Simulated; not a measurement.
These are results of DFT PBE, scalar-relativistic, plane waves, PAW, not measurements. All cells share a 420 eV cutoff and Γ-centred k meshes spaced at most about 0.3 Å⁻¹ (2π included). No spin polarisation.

These are static total energies at zero pressure.

Two relaxed structures of Cd2SeS:

A.

```
CELL_PARAMETERS angstrom
4.28912 0.00000 0.00000
0.00000 4.28912 0.00000
0.00000 0.00000 6.04808
ATOMIC_POSITIONS crystal
Cd 0.00000 0.50000 0.23794
Cd 0.50000 0.00000 0.76206
Se 0.50000 0.50000 0.50000
S 0.00000 0.00000 0.00000
```

B.

```
CELL_PARAMETERS angstrom
2.14197 1.23667 7.00504
-2.14197 1.23667 7.00504
0.00000 -2.47334 7.00504
ATOMIC_POSITIONS crystal
Cd 0.99663 0.99663 0.99663
Cd 0.50355 0.50355 0.50355
Se 0.12420 0.12420 0.12420
S 0.62562 0.62562 0.62562
```

Problem. Which arrangement of the elements on these sites is preferred, and by what margin?

Solution. They are level within the accuracy (2 meV/atom apart, with A the lower in these runs). The two share one framework of sites and differ in which element sits where. A has Se and S ordered on zinc blende sites, space group P-4m2 (No. 115), 27.8 Å³/atom and a gap of 0.71 eV on its mesh; B has Se and S ordered on zinc blende sites, space group R3m (No. 160), 27.8 Å³/atom and a gap of 0.62 eV. Counting S or Se atoms around Cd (for each partner element, those within 1.25 times its shortest distance or 1.15 times the sum of covalent radii, where it is the nearest in units of that sum or under 1.3), A and B both have Cd 4. In A, Cd is surrounded by 2 S at 2.58 Å and 2 Se at 2.67 Å; Se is surrounded by 4 Cd at 2.67 Å; S has 4 Cd at 2.58 Å. In B, Cd on its first site has 3 S at 2.60 Å and 1 Se at 2.68 Å; around Se lie 4 Cd at 2.66–2.68 Å; S has 4 Cd at 2.57–2.60 Å; 1 more site not described. Both come from invented guesses. Shaken at random and relaxed again, B came back. Checks on A: phonons real on a 2×2×1 q mesh, imaginary between its points (to 18i cm⁻¹, which can come from the interpolation). Checks on B: no imaginary mode on a 2×2×2 q mesh.

Kohn–Sham gaps at this level usually fall short of measured ones. Cells without such a test can be saddle points.
